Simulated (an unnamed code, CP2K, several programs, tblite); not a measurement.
Energy against volume for MgGeP₂ as one 4-atom ordering (P3m1) on the wurtzite lattice, at fixed shape and fractional coordinates, computed by several methods (PBE and r2SCAN, where shown, with plane waves in the unnamed code); the cell shown is that of r2SCAN. With free coordinates or axes held, a curve is too stiff, and on another method's shape its minimum isn't the method's own volume. The symmetry is P3m1 (No. 156, trigonal); a = 3.965 Å, c = 6.636 Å in the conventional setting, 22.58 Å³ an atom. Mg has 4 P at 2.43–2.63 Å; Ge has 4 P at 2.23–2.48 Å; P has 3 Ge at 2.48 Å and 1 Mg at 2.63 Å; P has 1 Ge at 2.23 Å and 3 Mg at 2.43 Å. Computed, not measured; no magnetism was allowed, and whether the structure is a known phase isn't checked. Energies count from each curve's lowest point; fits are third-order Birch-Murnaghan.

```cif
data_structure
_symmetry_space_group_name_H-M 'P 1'
_symmetry_Int_Tables_number 1
_cell_length_a 3.9646
_cell_length_b 3.9646
_cell_length_c 6.6362
_cell_angle_alpha 90.000
_cell_angle_beta 90.000
_cell_angle_gamma 120.000
_cell_volume 90.33
loop_
_atom_site_label
_atom_site_type_symbol
_atom_site_fract_x
_atom_site_fract_y
_atom_site_fract_z
_atom_site_occupancy
Mg1 Mg 0.33333 0.66667 0.98336 1
Ge1 Ge 0.66667 0.33333 0.52536 1
P1 P 0.33333 0.66667 0.37999 1
P2 P 0.66667 0.33333 0.86129 1
```

Q: GFN1-xTB (tblite), on the shape of the cell shown, as a cluster of 72 atoms at the zone centre, gives
```
V (Å³/atom)  E (meV/atom)
     19.873        101.59
     21.228         24.82
     22.583          0.00
     23.938         10.94
     25.293         46.83
```
What equilibrium volume and bulk modulus follow?

A: V₀ = 22.77 Å³ an atom and B₀ = 67 GPa.

PBE/SZV (CP2K), on the shape of the cell shown:

| V (Å³/atom) | E (meV/atom) |
| --- | --- |
| 19.873 | 160.39 |
| 21.228 | 62.29 |
| 22.583 | 12.71 |
| 23.938 | 0.00 |
| 25.293 | 13.47 |

V₀ = 23.86 Å³ an atom and B₀ = 56 GPa.

PBE, on the shape of its own relaxed cell:
```tsv
V (Å³/atom)	E (meV/atom)
21.747	18.45
22.441	4.61
23.135	0.00
23.829	3.27
24.523	13.25
```
V₀ = 23.18 Å³ an atom and B₀ = 60 GPa.

light PBE (260 eV and a coarse mesh), on the shape of the cell shown:
```tsv
V (Å³/atom)	E (meV/atom)
20.777	57.27
21.680	17.62
22.583	3.20
23.487	0.00
24.390	14.55
25.293	31.94
```
The points scatter about the fit by more than 0.3 meV an atom, since at so low a cutoff the number of plane waves jumps with the volume, so no fit is quoted.

GFN2-xTB (tblite), on the shape of the cell shown, as a cluster of 72 atoms at the zone centre:
```csv
V (Å³/atom),E (meV/atom)
19.873,83.59
21.228,24.70
22.583,1.70
23.938,0.00
25.293,15.48
```
The points scatter about the fit by more than 0.3 meV an atom, so no fit is quoted.

Wall-clock times, where recorded: PBE single point in the unnamed code (11 runs, 4 atoms), 1 to 2.6 s each on 2 threads. They ran on Arm Neoverse V1. The hosts were shared, so the times are rough. The unnamed code was a development build.
